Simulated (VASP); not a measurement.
# Mg2Sn in VASP 6.6.1, single-point calculation

INCAR

```
ISIF = 2
GGA = PE
ISMEAR = -1
NELM = 120
ENCUT = 520
LWAVE = .FALSE.
EDIFF = 1E-7
IBRION = -1
NBANDS = 16
LASPH = .TRUE.
LCHARG = .FALSE.
SIGMA = 0.02
PREC = Low
NSW = 0
LREAL = .FALSE.
```

KPOINTS

```
KPOINTS created by Atomic Simulation Environment
0
Gamma
6 6 6
0 0 0
```

POSCAR

```
Sn Mg
 1.0000000000000000
     0.0000000000000000    3.3799352820999999    3.4137346349000000
     3.3799352820999999    0.0000000000000000    3.4137346349000000
     3.3799352820999999    3.3799352820999999    0.0000000000000000
 Sn  Mg
   1   2
Cartesian
  0.0000000000000000  0.0000000000000000  0.0000000000000000
  1.6899676410500000  1.6899676410500000  1.7068673174500000
  5.0699029231500008  5.0699029231500008  5.1206019523500004
```

The recommended PBE PAW datasets give the neutral cell 18 valence electrons.

Command

```
mpirun -np 1 vasp_std
```

Task: Predict the outcome of this run.

Result: It converged. Results: gap between bands v and c on the k mesh -0.23 eV (bands overlap: a metal); least direct gap on the k mesh 1.35 eV; pressure 0.5 GPa. Band v is the last that the valence electrons fill when counted band by band, and c is the next.

OSZICAR

```
N       E                     dE             d eps       ncg     rms          rms(c)
DAV:   1     0.922638110046E+02    0.92264E+02   -0.83128E+03   976   0.118E+03
DAV:   2    -0.411524225390E-01   -0.92305E+02   -0.89914E+02  1016   0.297E+02
DAV:   3    -0.750933393045E+01   -0.74682E+01   -0.73891E+01  1304   0.742E+01
DAV:   4    -0.769472531329E+01   -0.18539E+00   -0.18537E+00  1072   0.125E+01
DAV:   5    -0.770246844397E+01   -0.77431E-02   -0.77430E-02  1480   0.237E+00    0.323E+00
DAV:   6    -0.746207779687E+01    0.24039E+00   -0.21756E-01  1200   0.193E+00    0.179E+00
DAV:   7    -0.740095828741E+01    0.61120E-01   -0.18817E-01  1224   0.257E+00    0.479E-01
DAV:   8    -0.740259139527E+01   -0.16331E-02   -0.16429E-02  1200   0.144E+00    0.198E-01
DAV:   9    -0.740284867518E+01   -0.25728E-03   -0.11876E-03  1248   0.399E-01    0.471E-02
DAV:  10    -0.740286714687E+01   -0.18472E-04   -0.12547E-04  1048   0.657E-02    0.148E-02
DAV:  11    -0.740288268185E+01   -0.15535E-04   -0.55643E-05  1032   0.601E-02    0.977E-03
DAV:  12    -0.740288217802E+01    0.50383E-06   -0.16662E-06  1256   0.120E-02    0.853E-03
DAV:  13    -0.740288218146E+01   -0.34468E-08   -0.35658E-06  1080   0.178E-02    0.686E-03
DAV:  14    -0.740288228866E+01   -0.10720E-06   -0.15715E-07  1152   0.253E-03    0.300E-03
DAV:  15    -0.740288228474E+01    0.39158E-08   -0.45454E-09   592   0.586E-04
   1 F= -.74028823E+01 E0= -.74028058E+01  d E =-.152884E-03
```

On sound settings PBE gives a gap of -0.23 eV on its mesh and a pressure of 0.5 GPa for the intended cell.

The VASP run behind this (3 atoms in its input) took 19 s of wall time on one MPI rank of Intel Xeon Platinum 8488C. The host was shared with other jobs.
